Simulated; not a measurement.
Input and command of a calculation (plane waves; scalar-relativistic PAW potentials unless the input names others):

```yaml
crystal:
  lattice:
    - [4.8992099124, 0.0, 0.0]
    - [-2.4496049562, 4.2428402426, 0.0]
    - [0.0, 0.0, 4.9261238579]
  atoms:
    - { symbol: Xx, position: [0.0, 0.0, 0.5] }
    - { symbol: Sc, position: [0.3333333333, 0.6666666667, 0.0] }
    - { symbol: Sc, position: [0.6666666667, 0.3333333333, 0.0] }
    - { symbol: Ru, position: [0.0, 0.0, 0.0] }
basis:
  ecutwfc: 420
kpoints:
  mp_grid: { grid: [12, 12, 10] }
hamiltonian:
  xc: pbe
scf:
  occupations: { method: gaussian, width: 0.1 }
  max_iter: 75
output:
  forces: true
  eigenvalues: true
  stress: true
relax:
  adjacent_minimum: "off"
  f_tol: 0.01
  max_steps: 80
  cell: { stress_tol: 0.05 }
```

```bash
dft run input.yaml --threads 1 --pin off --max-ram 2560MiB --backend cpu --events-out ev --progress --plain --runs-dir out
```

Question: Will this input run?

Answer: The program refuses it, because of an unknown element (crystal.atoms[0].symbol: "Sc" → "Xx"). With the sound run's settings it is accepted.

Abridged log:
```
Error: YAML parse error: error: line 7 column 17: `Xx` is not an element symbol (H … Og, case-exact)
 --> <input>:7:17
  |
5 |     - [0.0, 0.0, 4.9261238579]
6 |   atoms:
7 |     - { symbol: Xx, position: [0.0, 0.0, 0.5] }
  |                 ^ `Xx` is not an element symbol (H … Og, case-exact)
8 |     - { symbol: Sc, position: [0.3333333333, 0.6666666667, 0.0] }
9 |     - { symbol: Sc, position: [0.6666666667, 0.3333333333, 0.0] }
  |
```